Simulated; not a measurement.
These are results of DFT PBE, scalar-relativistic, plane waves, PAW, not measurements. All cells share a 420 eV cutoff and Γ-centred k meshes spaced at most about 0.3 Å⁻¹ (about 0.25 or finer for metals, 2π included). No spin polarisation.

Temperature and zero-point effects are left out.

Compare these two cells of GaAsSe3, each relaxed at this level.

A.

```cif
data_structure
_symmetry_space_group_name_H-M 'Pm-3m'
_symmetry_Int_Tables_number 221
_cell_length_a 4.9279
_cell_length_b 4.9279
_cell_length_c 4.9279
_cell_angle_alpha 90.000
_cell_angle_beta 90.000
_cell_angle_gamma 90.000
_cell_volume 119.67
loop_
_atom_site_label
_atom_site_type_symbol
_atom_site_symmetry_multiplicity
_atom_site_Wyckoff_symbol
_atom_site_fract_x
_atom_site_fract_y
_atom_site_fract_z
_atom_site_occupancy
Ga1 Ga 1 b 0.50000 0.50000 0.50000 1
As1 As 1 a 0.00000 0.00000 0.00000 1
Se1 Se 3 c 0.00000 0.50000 0.50000 1
```

B.

```cif
data_structure
_symmetry_space_group_name_H-M 'Pm-3m'
_symmetry_Int_Tables_number 221
_cell_length_a 5.1061
_cell_length_b 5.1061
_cell_length_c 5.1061
_cell_angle_alpha 90.000
_cell_angle_beta 90.000
_cell_angle_gamma 90.000
_cell_volume 133.13
loop_
_atom_site_label
_atom_site_type_symbol
_atom_site_symmetry_multiplicity
_atom_site_Wyckoff_symbol
_atom_site_fract_x
_atom_site_fract_y
_atom_site_fract_z
_atom_site_occupancy
Ga1 Ga 1 a 0.00000 0.00000 0.00000 1
As1 As 1 b 0.50000 0.50000 0.50000 1
Se1 Se 3 c 0.00000 0.50000 0.50000 1
```

Question: Which arrangement of the elements on these sites is preferred, and by what margin?

Answer: B is lower, by 213 meV/atom. The two share one framework of sites and differ in which element sits where. A has the cubic perovskite type, space group Pm-3m (No. 221), 23.9 Å³/atom and no gap on its mesh; B has the cubic perovskite type, space group Pm-3m (No. 221), 26.6 Å³/atom and no gap. Counting As or Se atoms around Ga (for each partner element, those within 1.25 times its shortest distance or 1.15 times the sum of covalent radii, where it is the nearest in units of that sum or under 1.3; the shortest distance is added where it exceeds 1.18 times the sum of covalent radii), A has Ga 6 and B has Ga 12 from 3.6 Å. The lower one is the more open, so pressure narrows the difference. Even the lower one lies +0.31 eV/atom against the reference forms of the elements (uncorrected), so neither is stable at this level. Both come from invented guesses. The lowest form computed isn't among them: it has space group P6_3/mmc (No. 194), 24.9 Å³/atom and lies 0.43 eV/atom below the best shown.

The zero gap of Pm-3m at 26.6 Å³/atom may come from the functional, which often closes small gaps.
